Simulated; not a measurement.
# CsBrF4: input and output

input.yaml

```yaml
crystal:
  lattice:
    - [0.0, 6.308366, 0.0]
    - [6.308366, 0.0, 0.0]
    - [3.154183, 3.154183, -5.741383]
  atoms:
    - { symbol: Br, position: [0.5, 0.0, 0.0] }
    - { symbol: Br, position: [0.0, 0.5, 0.0] }
    - { symbol: Cs, position: [0.25, 0.25, 0.5] }
    - { symbol: Cs, position: [0.75, 0.75, 0.5] }
    - { symbol: F, position: [0.7667, 0.2667, 0.7668] }
    - { symbol: F, position: [0.2667, 0.4665, 0.7668] }
    - { symbol: F, position: [0.4665, 0.9665, 0.7668] }
    - { symbol: F, position: [0.9665, 0.7667, 0.7668] }
    - { symbol: F, position: [0.7333, 0.5335, 0.2332] }
    - { symbol: F, position: [0.2333, 0.7333, 0.2332] }
    - { symbol: F, position: [0.0335, 0.2333, 0.2332] }
    - { symbol: F, position: [0.5335, 0.0335, 0.2332] }
  symmetry: { tolerance: 0.0003 }
kpoints:
  mp_grid: { grid: [5, 5, 5], shift: [0, 0, 0] }
  band_path:
    path:
      - [0.0, 0.0, 0.0]
      - [0.5, 0.5, 0.5]
      - [0.5, 0.5, 0.25]
      - [0.0, 0.5, 0.0]
      - [0.0, 0.0, 0.0]
      - [0.0, 0.0, -0.5]
      - [0.0, 0.34909253, -0.32545374]
      - [0.0, 0.65090747, 0.32545374]
      - [0.0, 0.0, 0.0]
      - [0.5, 0.5, 0.5]
      - [0.34909253, 0.65090747, 0.5]
    npoints: 7
magnetization:
  spin_polarized: false
scf:
  occupations: { method: fermi_dirac }
  lower_state_search: "off"
  max_iter: 200
hamiltonian:
  pseudopotentials: { kind: paw }
  xc: r2scan
basis:
  ecutwfc: 500
  fft_grid_basis: typed
output:
  forces: true
  stress: true
  eigenvalues: true
  bader: true
  populations: true
  elf: true
  write_potential: true
  volumetric_format: npy
  dos:
    e_range: [-12, 8]
    de: 0.05
    projected: { site_lists: { Br: [Br], Cs: [Cs], F: [F] } }
checkpoint:
  read: saved_state
```

Launched with:

```sh
dft run input.yaml --threads 1 --pin off --max-ram 2560MiB --backend cpu --events-out ev --progress --plain --runs-dir out
```

The run starts from an earlier solution of this cell. 

Excerpt of what it printed:

```
Pseudopotentials: kind: paw
Pseudopotential: Br, paw, valence charge 7, recommended cutoff 500 eV (meta_gga), Br.paw
Pseudopotential: Cs, paw, valence charge 9, recommended cutoff 500 eV (meta_gga), Cs.paw
Pseudopotential: F, paw, valence charge 7, recommended cutoff 500 eV (meta_gga), F.paw
Functional definition: r2SCAN
  exchange = r2scan_x(k0 = k0, k1 = k1, a1 = a1)
  correlation = r2scan_c
Crystal: 12 atoms, lattice volume = 228.481 Å³
Basis set: ecut = 500 eV, 5777 PW (Γ), exchange–correlation on 192×192×216 points (64 copies of the dense FFT grid, shifted against one another)
Bands: 56, of which v1, the nominal top of the filled ones, is band 44 counted from 1 (43 counted from 0)
Symmetry: 16 space group operations
Space group: I4/mcm (ITA 140), of the structure as read, at distance tolerance 1.8e-3 Å
k-points: 18 of 125
Initial density: read from a saved state, or passed on in memory by an earlier SCF of this step, an earlier step, the calling program or the single point that the run made first
Functional: x = r2scan, c = r2scan; τ floored in thin density (d = 2e-4 eV/Å³)
SCF iter   1: F=-23432.8109 eV  Δρ=1.12e-3  dr2=7.40e-4  dr2_τ=3.95e-4
SCF iter   2: F=-23432.8114 eV  Δρ=5.36e-4  dr2=9.29e-5  dr2_τ=2.07e-4
SCF iter   3: F=-23432.8113 eV  Δρ=2.57e-4  dr2=2.62e-5  dr2_τ=4.76e-5
SCF iter   4: F=-23432.8113 eV  Δρ=2.21e-5  dr2=6.57e-7  dr2_τ=1.96e-7
SCF iter   5: F=-23432.8113 eV  Δρ=3.55e-6  dr2=2.04e-8  dr2_τ=4.05e-9
Free energy (F): -23432.8113 eV
Harris-Foulkes:  -23432.8113 eV  (|F-HF|=4.29e-8)
Internal energy: -23432.8113 eV  (E = F + TS)
E sigma→0 (E₀):  -23432.8113 eV
Fermi energy:    4.0765 eV
--- Forces (eV/Å), atoms counted from 1 ---
  atom   1  Br     0.0000     0.0000     0.0000
  atom   2  Br     0.0000     0.0000     0.0000
  atom   3  Cs     0.0000     0.0000     0.0000
  atom   4  Cs     0.0000     0.0000     0.0000
  atom   5  F      0.0620     0.0620    -0.0164
  atom   6  F     -0.0620     0.0620    -0.0164
  atom   7  F     -0.0620    -0.0620    -0.0164
  atom   8  F      0.0620    -0.0620    -0.0164
  atom   9  F      0.0620    -0.0620     0.0164
  atom  10  F     -0.0620    -0.0620     0.0164
  atom  11  F     -0.0620     0.0620     0.0164
  atom  12  F      0.0620     0.0620     0.0164
--- Stress (GPa, compression-positive) ---
        4.9816       0.0000       0.0000
        0.0000       4.9816       0.0000
        0.0000       0.0000       5.5317
  P = ⅓ Tr σ = 5.1649 GPa (51.649 kbar)
--- Löwdin populations: 12 sites ---
  site symbol       q [e]
     0     Br      5.5399
     1     Br      5.5399
     2     Cs      8.1477
     3     Cs      8.1477
     4      F      7.5140
     5      F      7.5140
     6      F      7.5140
     7      F      7.5140
     8      F      7.5140
     9      F      7.5140
    10      F      7.5140
    11      F      7.5140
  spilling = 0.0058 (of n_electrons = 88.0000)
--- Bader charges: 12 sites ---
  site symbol  charge [e]  shift [e]
     0     Br      1.5503     0.0076
     1     Br      1.5503     0.0076
     2     Cs      0.9529     0.0000
     3     Cs      0.9529     0.0000
     4      F     -0.6258     0.0019
     5      F     -0.6258     0.0019
     6      F     -0.6258     0.0019
     7      F     -0.6258     0.0019
     8      F     -0.6258     0.0019
     9      F     -0.6258     0.0019
    10      F     -0.6258     0.0019
    11      F     -0.6258     0.0019
```

Origin: a known structure type with other elements, at an estimated volume, so it need not be a known compound.

It took 3.5 min on 1 thread of Intel(R) Xeon(R) Platinum 8488C (Sapphire Rapids), with other jobs on the host, peak memory 1.2 GiB, starting from a saved density.
